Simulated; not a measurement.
# SnGe: how the settings move a single-point run

Aim: see which settings change the result for SnGe, by how much, and at what cost. The cell is built on a prototype (zincblende) and needn't be the phase found in nature.

Program: an electronic-structure code. Level of theory: reference: DFT, PBEsol, plane waves, PAW. These are calculated values, not measurements.

1 further run of the same task is left out (it didn't finish).

## 1. The structure to begin with

Symmetry: F-43m, No. 216, cubic system. The conventional cell has a = 6.131 Å, b = 6.131 Å, c = 6.131 Å, α = 90.00°, β = 90.00°, γ = 90.00°. Sn (site symmetry -43m) is surrounded by 4 Ge at 2.65 Å. Around Ge (site symmetry -43m) lie 4 Sn at 2.65 Å.

As a file:

```
Sn Ge
1.0
     0.00000    3.06559    3.06559
     3.06559    0.00000    3.06559
     3.06559    3.06559    0.00000
Sn Ge
1 1
Direct
  0.00000 0.00000 0.00000
  0.25000 0.25000 0.25000
```

## 2. Reference

Input file input.yaml:

```yaml
crystal:
  lattice:
    - [0.0, 3.065589199, 3.065589199]
    - [3.065589199, 0.0, 3.065589199]
    - [3.065589199, 3.065589199, 0.0]
  atoms:
    - { symbol: Sn, position: [0.0, 0.0, 0.0] }
    - { symbol: Ge, position: [0.25, 0.25, 0.25] }
kpoints:
  mp_grid: { grid: [6, 6, 6] }
hamiltonian:
  xc: pbesol
scf:
  occupations: { method: fermi_dirac, width: 0.02 }
  n_extra_bands: 4
output:
  forces: true
  stress: true
  eigenvalues: true
  write_density: true
  write_potential: true
  elf: true
  volumetric_format: npy
```

On the command line:

```
$ dft run input.yaml --threads 4 --pin off --max-ram 3686MiB --backend cpu --events-out ev --progress --plain --runs-dir out
```

## 3. Variant: preconditioner resta

input.yaml: that of step 2 with these lines changed.

```diff
@@ -15,2 +15,3 @@
   n_extra_bands: 4
+  mixing: { preconditioner: resta }
 output:
@@ -19,5 +20 @@
   eigenvalues: true
-  write_density: true
-  write_potential: true
-  elf: true
-  volumetric_format: npy
```

## 4. A further run, with the input changed

input.yaml: that of step 2 with these lines changed.

```diff
@@ -15,2 +15,4 @@
   n_extra_bands: 4
+  convergence: { dr2_threshold: 0.0001 }
+  max_iter: 70
 output:
@@ -19,5 +21 @@
   eigenvalues: true
-  write_density: true
-  write_potential: true
-  elf: true
-  volumetric_format: npy
```

## 6. Changing settings: ecutwfc 500

input.yaml: that of step 2 with these lines changed.

```diff
@@ -19,5 +19,3 @@
   eigenvalues: true
-  write_density: true
-  write_potential: true
-  elf: true
-  volumetric_format: npy
+basis:
+  ecutwfc: 500
```

## 7. Changed: ecutwfc 350

input.yaml: that of step 2 with these lines changed.

```diff
@@ -19,5 +19,3 @@
   eigenvalues: true
-  write_density: true
-  write_potential: true
-  elf: true
-  volumetric_format: npy
+basis:
+  ecutwfc: 350
```

## 8. Changed: occupations.method gaussian, occupations.width 0.001

input.yaml: that of step 2 with these lines changed.

```diff
@@ -13,3 +13,3 @@
 scf:
-  occupations: { method: fermi_dirac, width: 0.02 }
+  occupations: { method: gaussian, width: 0.001 }
   n_extra_bands: 4
@@ -19,5 +19 @@
   eigenvalues: true
-  write_density: true
-  write_potential: true
-  elf: true
-  volumetric_format: npy
```

## 9. Variant: occupations.method cold, occupations.width 0.2

input.yaml: that of step 2 with these lines changed.

```diff
@@ -13,3 +13,3 @@
 scf:
-  occupations: { method: fermi_dirac, width: 0.02 }
+  occupations: { method: cold, width: 0.2 }
   n_extra_bands: 4
@@ -19,5 +19 @@
   eigenvalues: true
-  write_density: true
-  write_potential: true
-  elf: true
-  volumetric_format: npy
```

(Steps that only read results are left out.)

**Question.** What will these runs give? Wanted: for each run, ending; energy change; pressure; gap; force.

The runs gave:

| run | ending | energy change | pressure (GPa) | gap (eV) | force (eV/Å) | cycles | time |
| --- | --- | --- | --- | --- | --- | --- | --- |
| reference | converged | 0 | -0.3 | 0.00 | 0.00 | 6 | 1.6 s |
| 1: preconditioner resta | converged | 0.0 meV/atom | -0.3 | 0.00 | 0.00 | 7 | 1.2 s |
| 2: dr2_threshold 0.0001 | converged | 0.0 meV/atom | -0.3 | 0.00 | 0.00 | 6 | 1.2 s |
| 3: ecutwfc 500 | converged | -0.9 meV/atom | -0.3 | 0.00 | 0.00 | 6 | 1.5 s |
| 4: ecutwfc 350 | converged | +5.3 meV/atom | -0.3 | 0.00 | 0.00 | 7 | 1.2 s |
| 5: occupations.method gaussian, occupations.width 0.001 | converged | +0.1 meV/atom (σ→0) | -0.3 | 0.00 | 0.00 | 9 | 1.4 s |
| 6: occupations.method cold, occupations.width 0.2 | converged | -0.7 meV/atom (σ→0) | -0.4 | 0.00 | 0.00 | 6 | 1.2 s |

Times don't compare one to one where runs were asked for different outputs or read a saved state (see the inputs); cycles may leave out searches for a lower state.

Residual by cycle in the longest SCF loop of each run; runs are numbered as in the table. The quantity is the density residual dr2, in eV.

| cycle | reference | run 1 | run 2 | run 3 | run 4 | run 5 | run 6 |
| --- | --- | --- | --- | --- | --- | --- | --- |
| 1 | 0.00338 | 0.00338 | 0.00338 | 0.0034 | 0.00345 | 0.00338 | 0.00283 |
| 2 | 3.8e-4 | 9.9e-4 | 3.8e-4 | 3.7e-4 | 3.8e-4 | 6.0e-4 | 3.1e-4 |
| 3 | 2.6e-5 | 6.9e-5 | 2.6e-5 | 2.7e-5 | 3.8e-5 | 3.0e-4 | 2.0e-5 |
| 4 | 7.2e-6 | 2.1e-5 | 7.2e-6 | 8.3e-6 | 7.5e-6 | 1.3e-4 | 8.1e-6 |
| 5 | 1.1e-6 | 2.5e-6 | 1.1e-6 | 2.5e-7 | 1.5e-7 | 4.1e-5 | 5.0e-7 |
| 6 | 5.9e-8 | 1.5e-7 | 6.3e-8 | 3.5e-9 | 5.6e-8 | 4.3e-6 | 9.7e-9 |
| 7 | - | 4.8e-9 | - | - | 9.3e-9 | 1.3e-6 | - |
| 8 | - | - | - | - | - | 4.0e-7 | - |
| 9 | - | - | - | - | - | 8.5e-8 | - |

What this shows: Run 4 ran under the cutoff that the potentials recommend, as the log warns, so basis error is mixed into its values.

Cost: 7 timed runs behind this (inputs of 2 atoms) took 1.2 to 1.6 s of wall time each (median 1.2 s), on 4 threads of Arm Neoverse N1. Of these: PBEsol single point, 1.6 s. The hosts were shared, and the program was a development build.
